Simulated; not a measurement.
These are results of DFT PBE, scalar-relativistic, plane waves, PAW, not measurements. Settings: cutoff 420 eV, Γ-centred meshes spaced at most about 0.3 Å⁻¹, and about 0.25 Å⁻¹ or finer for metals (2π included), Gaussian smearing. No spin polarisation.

Each guess is relaxed in cell and atoms at zero pressure, on a coarse mesh first where it starts far from rest and then on a converged one. The steps can't lower the symmetry of the start, but it can rise. Energies are static (0 K, no zero-point motion).

Two unrelaxed guesses for AlSi₅:

A.

```
Al Si
1.0
     5.26649    0.00000    0.00000
    -2.63324    4.56091    0.00000
     0.00000    0.00000    4.42656
Al Si
1 5
Direct
  0.00000 0.00000 0.50000
  0.33333 0.66667 0.50000
  0.66667 0.33333 0.50000
  0.50000 0.00000 0.00000
  0.00000 0.50000 0.00000
  0.50000 0.50000 0.00000
```

B.

```
Al Si
1.0
     5.30899    0.00000    0.00000
    -2.65450    4.59772    0.00000
     0.00000    0.00000    4.06295
Al Si
1 5
Cartesian
  0.0000 0.0000 0.0000
  1.3272 2.2989 2.0315
  2.6545 1.5326 0.0000
  -1.3273 2.2989 2.0315
  0.0000 3.0652 0.0000
  2.6545 0.0000 2.0315
```

Question: Which guess leads to the lower structure, and by how much?

Answer: Both fall into one structure. A: P6/mmm at 17.7 Å³/atom → P6/mmm (CaCu5 type) at 16.1 Å³/atom; B: P6/mmm at 16.5 Å³/atom → P6/mmm (CaCu5 type) at 16.1 Å³/atom. Conventional cell: a = 4.992 Å, c = 4.489 Å. Al has 6 Si at 2.88 Å and 12 Si at 3.36 Å; Si on a site of symmetry mmm has 4 Si at 2.50 Å and 4 Si at 2.67 Å; Si on a site of symmetry -6m2 has 6 Si at 2.67 Å, 3 Si at 2.88 Å and 3 Al at 2.88 Å.

```cif
data_structure
_symmetry_space_group_name_H-M 'P6/mmm'
_symmetry_Int_Tables_number 191
_cell_length_a 4.9922
_cell_length_b 4.9922
_cell_length_c 4.4888
_cell_angle_alpha 90.000
_cell_angle_beta 90.000
_cell_angle_gamma 120.000
_cell_volume 96.88
loop_
_atom_site_label
_atom_site_type_symbol
_atom_site_symmetry_multiplicity
_atom_site_Wyckoff_symbol
_atom_site_fract_x
_atom_site_fract_y
_atom_site_fract_z
_atom_site_occupancy
Al1 Al 1 a 0.00000 0.00000 0.00000 1
Si1 Si 3 g 0.50000 0.50000 0.50000 1
Si2 Si 2 c 0.66667 0.33333 0.00000 1
```

Cells without such a test can be saddle points. Shaken at random and relaxed again, the end of A falls into a cell with space group Pmma (No. 51), 239 meV/atom lower and the lowest form computed, so it is a saddle point or a shallow minimum. Even the lowest of the cells shown lies +0.51 eV/atom against the elements. Some structure types and database cells were kept out of the candidates from the start, so a known form may be missing.
